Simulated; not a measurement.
# Structure search for Nb2SiN2

Computed with DFT PBE, scalar-relativistic, plane waves, PAW. Settings: cutoff 420 eV, Γ-centred meshes spaced at most about 0.3 Å⁻¹, and about 0.25 Å⁻¹ or finer for metals (2π included), Gaussian smearing. No spin polarisation.

Energies over the elements count from the elements' standard structures at the same level (N₂ as a molecule), with no fitted energy shifts.

These are static total energies at zero pressure. The comparison covers the computed candidates alone. The k mesh leaves some 4 meV/atom of noise in the energy of each metallic cell. No dispersion correction is applied, so the spacing and binding between layers, chains or molecules are poorly described (P-3m1 at 16.8 Å³/atom), and this can change margins and order among such cells.

Invented guesses were relaxed alike, and ends that match in structure were merged. ΔE counts from the first row. Coordination counts N atoms around Nb and Si (those within 1.25 times the shortest such distance or 1.15 times the sum of covalent radii, 1.27 where that leaves under three; a plus sign parts nearer from farther groups; the shortest distance is added where it exceeds 1.18 times the sum of covalent radii). The ends were matched against large subsets of the Crystallography Open Database and the Materials Project, so a missing match doesn't prove that a structure is unreported.

```
#          reached from  type and space group  atoms  Å³/atom           coordination  ΔE (meV/atom)  gap on mesh (eV)  in databases
1  La2SeO2 type (P-3m1)       P-3m1 (No. 164)      5     13.6  Nb 4, Si 6 from 3.1 Å              0              0.00      no match
2  Gd2CCl2 type (P-3m1)       P-3m1 (No. 164)      5     16.8  Nb 3, Si 6 from 3.5 Å             82              0.00      no match
3           random cell        R-3m (No. 166)      5     13.8             Nb 3, Si 2            317              0.00      no match
4           random cell      P4/mmm (No. 123)      5     12.1  Nb 4, Si 8 from 3.0 Å            391              0.00      no match
5   CdN2Cl2 type (Cmmm)         Cmmm (No. 65)      5     12.8             Nb 4, Si 2            393              0.00      no match
6           random cell      P6/mmm (No. 191)      5     15.9  Nb 2, Si 6 from 2.8 Å           1347              0.00      no match
7           random cell       P-6m2 (No. 187)      5     14.0           Nb 1+3, Si 6           1838              0.00      no match
```

The lowest: Space group P-3m1 (No. 164), trigonal, a = 3.473 Å, c = 6.519 Å. Nb has 4 N at 2.06–2.18 Å and 3 Si at 2.79 Å; Si has 6 Nb at 2.79 Å and 6 N at 3.13 Å; around N lie 4 Nb at 2.06–2.18 Å, 3 N at 2.63 Å and 3 Si at 3.13 Å. Its energy over the elements is −0.50 eV/atom. A negative formation energy is needed for stability but isn't enough: competing phases decide. An observed structure of this formula, if there is one, may be missing.

```
CELL_PARAMETERS angstrom
3.47296 0.00000 0.00000
-1.73648 3.00767 0.00000
0.00000 0.00000 6.51899
ATOMIC_POSITIONS crystal
Nb 0.33333 0.66667 0.29650
Nb 0.66667 0.33333 0.70350
Si 0.00000 0.00000 0.00000
N 0.33333 0.66667 0.63081
N 0.66667 0.33333 0.36919
```

The second: Space group P-3m1 (No. 164), trigonal, a = 3.173 Å, c = 9.634 Å. Around Nb lie 3 N at 2.00 Å and 3 Si at 2.86 Å; around Si lie 6 Nb at 2.86 Å and 6 Si at 3.17 Å; N is surrounded by 3 Nb at 2.00 Å. The shortest distance is 2.06 Å (Nb–N) in the first and 2.00 Å (Nb–N) in the second. Shaken at random and relaxed again, row 2 came back. Cells without such a test can be saddle points.

```xyz
5
Lattice="3.1732 0.0000 0.0000 -1.5866 2.7481 0.0000 0.0000 0.0000 9.6340" Properties=species:S:1:pos:R:3 pbc="T T T"
Nb    0.0000    1.8320    2.6223
Nb    1.5866    0.9160    7.0117
Si    0.0000    0.0000    4.8170
N     0.0000    1.8320    7.8081
N     1.5866    0.9160    1.8258
```

Some structure types and database cells were kept out of the candidates from the start, so a known form may be missing.
